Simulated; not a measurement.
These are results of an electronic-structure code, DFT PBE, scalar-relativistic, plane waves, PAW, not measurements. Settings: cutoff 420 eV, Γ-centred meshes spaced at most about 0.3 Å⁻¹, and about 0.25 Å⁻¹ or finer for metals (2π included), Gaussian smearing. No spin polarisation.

These are static total energies at zero pressure.

Two relaxed structures of Ta5Br3:

A.

```
Ta Br
1.0
     7.49246    0.00000    0.00000
     0.00000    7.49246    0.00000
     0.00000    0.00000    3.38602
Ta Br
5 3
Direct
  0.69690 0.30310 0.00000
  0.30310 0.30310 0.00000
  0.69690 0.69690 0.00000
  0.30310 0.69690 0.00000
  0.50000 0.50000 0.50000
  0.00000 0.00000 0.50000
  0.50000 0.00000 0.00000
  0.00000 0.50000 0.00000
```

B.

```
Ta Br
1.0
     3.14025    0.00000    0.00000
     0.00000    4.97572    0.00000
     0.00000    0.00000    9.94304
Ta Br
5 3
Direct
  0.00000 0.00000 0.50000
  0.00000 0.00000 0.00000
  0.50000 0.50000 0.00000
  0.50000 0.00000 0.76319
  0.50000 0.00000 0.23681
  0.00000 0.50000 0.78442
  0.00000 0.50000 0.21558
  0.50000 0.50000 0.50000
```

**Question.** Which form is favoured at zero pressure, and by what margin per atom?

**Answer.** A is lower, by 87 meV/atom. A has space group P4/mmm (No. 123), 23.8 Å³/atom and no gap on its mesh; B has space group Pmmm (No. 47), 19.4 Å³/atom and no gap. Counting Br atoms around Ta (those within 1.25 times the shortest such distance or 1.15 times the sum of covalent radii, 1.27 where that leaves under three; a plus sign parts nearer from farther groups; the shortest distance is added where it exceeds 1.18 times the sum of covalent radii; a slash parts the counts of unlike sites), A has Ta 2+2/8 from 4.1 Å and B has Ta 4/4+2. The lower one is the more open, so pressure narrows the difference. Even the lower one lies +0.50 eV/atom against the reference forms of the elements (uncorrected), so neither is stable at this level. In A, Ta on a site of symmetry m2m has 2 Ta at 2.69 Å, 2 Br at 2.71 Å, 2 Ta at 2.95 Å, 2 Ta at 3.39 Å and 2 Br at 3.63 Å; Ta on a site of symmetry 4/mmm is surrounded by 8 Ta at 2.69 Å; Br on a site of symmetry 4/mmm is surrounded by 2 Br at 3.39 Å and 8 Ta at 3.63 Å; 1 more site not described. In B, around Ta on a site of symmetry mmm lie 4 Br at 2.94 Å, 6 Ta at 3.05–3.14 Å and 4 Br at 3.77 Å; around Ta on a second site of symmetry mmm lie 8 Ta at 2.83–2.94 Å, 2 Ta at 3.14 Å and 4 Br at 3.28 Å; Br on a site of symmetry mm2 has 2 Ta at 2.66 Å, 4 Ta at 2.95 Å, 4 Br at 3.14–3.23 Å, 2 Ta at 3.28 Å and 2 Ta at 3.77 Å; 3 more sites not described. Both come from invented guesses. The lowest form computed isn't among them: it has space group P-3m1 (No. 164), 23.2 Å³/atom and lies 0.66 eV/atom below the best shown.

Spin–orbit coupling, which can matter for Ta, is left out. Cells relaxed within their symmetry can be saddle points. Some structure types and database cells were kept out of the candidates from the start, so a known form may be missing.
